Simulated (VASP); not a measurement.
HfSiSe:

```xyz
6
Lattice="3.6628 0.0000 0.0000 0.0000 3.6628 0.0000 0.0000 0.0000 8.0560" Properties=species:S:1:pos:R:3 pbc="T T T"
Si    0.0000    0.0000    0.0000
Si    1.8314    1.8314    0.0000
Hf    0.0000    1.8314    2.2154
Hf    1.8314    0.0000    5.8406
Se    0.0000    1.8314    4.9706
Se    1.8314    0.0000    3.0855
```

The cell was built by a generator and needn't be a form met in nature.

| Property | Result |
| --- | --- |
| Program | VASP 6.6.1 |
| Task | relaxation of cell and atoms |
| Functional | PBEsol |
| Potentials or basis | VASP PAW PBE potentials, release 64 (Si, Hf_pv, Se) |
| Cutoff | 600 eV |
| k mesh | 5 × 5 × 3 |
| Occupations | tetrahedron |
| Spin | no spin polarisation |

At the start: pressure -3.8 GPa; volume 18.01 Å³/atom.

Question: Where does the relaxation end?

Answer: Over 24 steps the energy falls by 54.2 meV/atom and the volume is 17.76 Å³/atom (-1.4 %); space group P4/nmm (No. 129, to 0.05 Å).

Step by step:
```tsv
step	energy change (eV)	largest force (eV/Å)	pressure (GPa)	volume (Å³)
1	0.0000	1.9332	-3.77	108.08
2	-0.2401	0.4822	4.71	101.58
3	-0.2438	0.6135	3.48	102.32
4	-0.3357	0.1594	0.14	105.39
5	-0.3290	0.3553	-0.89	106.40
6	-0.3334	0.2289	-0.39	105.91
7	-0.3561	0.1553	-0.44	106.00
8	-0.3530	0.2197	-0.39	106.02
9	-0.3556	0.1517	-0.44	106.01
10	-0.3533	0.0932	0.71	105.27
11	-0.3538	0.0981	0.62	105.33
12	-0.3493	0.0678	0.37	105.67
13	-0.3423	0.0680	0.10	106.07
14	-0.3266	0.0483	-0.22	106.44
15	-0.3261	0.0700	-0.28	106.51
16	-0.3256	0.0831	0.12	106.28
17	-0.3255	0.0833	0.14	106.27
18	-0.3256	0.0106	0.14	106.37
19	-0.3255	0.0181	0.14	106.40
20	-0.3253	0.0240	-0.18	106.69
21	-0.3255	0.0215	-0.05	106.57
22	-0.3254	0.0115	-0.03	106.57
23	-0.3253	0.0192	-0.02	106.58
24	-0.3252	0.0084	0.04	106.54
```

Final structure:
```cif
data_structure
_symmetry_space_group_name_H-M 'P 1'
_symmetry_Int_Tables_number 1
_cell_length_a 3.5521
_cell_length_b 3.5521
_cell_length_c 8.4440
_cell_angle_alpha 90.000
_cell_angle_beta 90.000
_cell_angle_gamma 90.000
_cell_volume 106.54
loop_
_atom_site_label
_atom_site_type_symbol
_atom_site_fract_x
_atom_site_fract_y
_atom_site_fract_z
_atom_site_occupancy
Si1 Si 0.00000 0.00000 0.00000 1
Si2 Si 0.50000 0.50000 0.00000 1
Hf1 Hf 0.00000 0.50000 0.24988 1
Hf2 Hf 0.50000 0.00000 0.75012 1
Se1 Se 0.00000 0.50000 0.62496 1
Se2 Se 0.50000 0.00000 0.37504 1
```

Caveat: the PAW data sets were made with another functional, which shifts forces and pressure a little; tetrahedron occupations give inexact forces and stress in metals.

Cost: the PBEsol cell relaxation behind this (6 atoms in its input) needed 12 min (wall time) on one MPI rank of Intel Xeon Platinum 8488C (Sapphire Rapids). Launch command: `mpirun -np 1 vasp_std > vasp.out`. The host was shared with other jobs, which can slow a run.
